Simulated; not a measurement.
## CoN: relaxation of cell and atoms

These are results of DFT, PBE, PAW with the program's default frozen-core files, scalar-relativistic, not measurements.

Command: `dft run input.yaml --threads 1 --pin off --max-ram 3072MiB --backend cpu --events-out ev --progress --plain --runs-dir out` The run took about 47 s on 1 thread of a shared machine.

```yaml
crystal:
  lattice:
    - [0.0, 2.2322827293, 2.2322827293]
    - [2.2322827293, 0.0, 2.2322827293]
    - [2.2322827293, 2.2322827293, 0.0]
  atoms:
    - { symbol: Co, position: [0.0, 0.0, 0.0], spin: 2.0 }
    - { symbol: "N", position: [0.5, 0.5, 0.5] }
magnetization:
  spin_polarized: true
kpoints:
  mp_grid: { grid: [14, 14, 14] }
scf:
  occupations: { method: fermi_dirac, width: 0.08 }
hamiltonian:
  xc: pbe
  pseudopotentials: { kind: paw }
output:
  forces: true
  stress: true
  write_density: true
  write_potential: true
  elf: true
  volumetric_format: npy
relax:
  f_tol: 0.005
  max_steps: 80
  cell: {}
```

The run is spin-polarised from parallel moments and ends with 0.14 μB in the cell; other orders may lie lower.

The cell is built from the rocksalt type as a first guess.

The cutoff is 420 eV; energies and pressures of the walk include the program's estimate of the Pulay term.

Each frame lists the cell vectors (Å), then Cartesian positions (Å); symmetry keeps all forces zero. Free energies count from the first step, -5508.1365 eV.

The walk took 9 evaluations in all; steps that aren't listed are left out.

Step 1: E = 0.0 meV, P = -38.23 GPa

```
cell 0.0000 2.2323 2.2323 2.2323 0.0000 2.2323 2.2323 2.2323 0.0000
Co    0.0000    0.0000    0.0000
N     2.2323    2.2323    2.2323
```

Step 2:

```
cell 0.0000 2.1235 2.1235 2.1235 0.0000 2.1235 2.1235 2.1235 0.0000
Co    0.0000    0.0000    0.0000
N     2.1235    2.1235    2.1235
```

Step 3: E = -1047.6 meV, P = -5.40 GPa

```
cell 0.0000 2.0146 2.0146 2.0146 0.0000 2.0146 2.0146 2.0146 0.0000
Co    0.0000    0.0000    0.0000
N     2.0146    2.0146    2.0146
```

Step 4: E = -1052.2 meV, P = 4.05 GPa

```
cell 0.0000 1.9931 1.9931 1.9931 0.0000 1.9931 1.9931 1.9931 0.0000
Co    0.0000    0.0000    0.0000
N     1.9931    1.9931    1.9931
```

(1) Give the energy, pressure of step 2.

(2) How does the relaxation end?

Results:

(1) E = -673.9 meV, P = -29.44 GPa
```
Co    0.0000    0.0000    0.0000
N     2.1235    2.1235    2.1235
```

(2) It converges, with a = 4.001 Å, b = 4.001 Å, c = 4.001 Å, α = 90.00°, β = 90.00°, γ = 90.00° (conventional cell, space group Fm-3m). The last solve (on a basis chosen afresh for the final cell, so its energy is not quite comparable) gives E = -1046.1 meV, P = 0.01 GPa:
```
cell 0.0000 2.0006 2.0006 2.0006 0.0000 2.0006 2.0006 2.0006 0.0000
Co    0.0000    0.0000    0.0000
N     2.0006    2.0006    2.0006
```
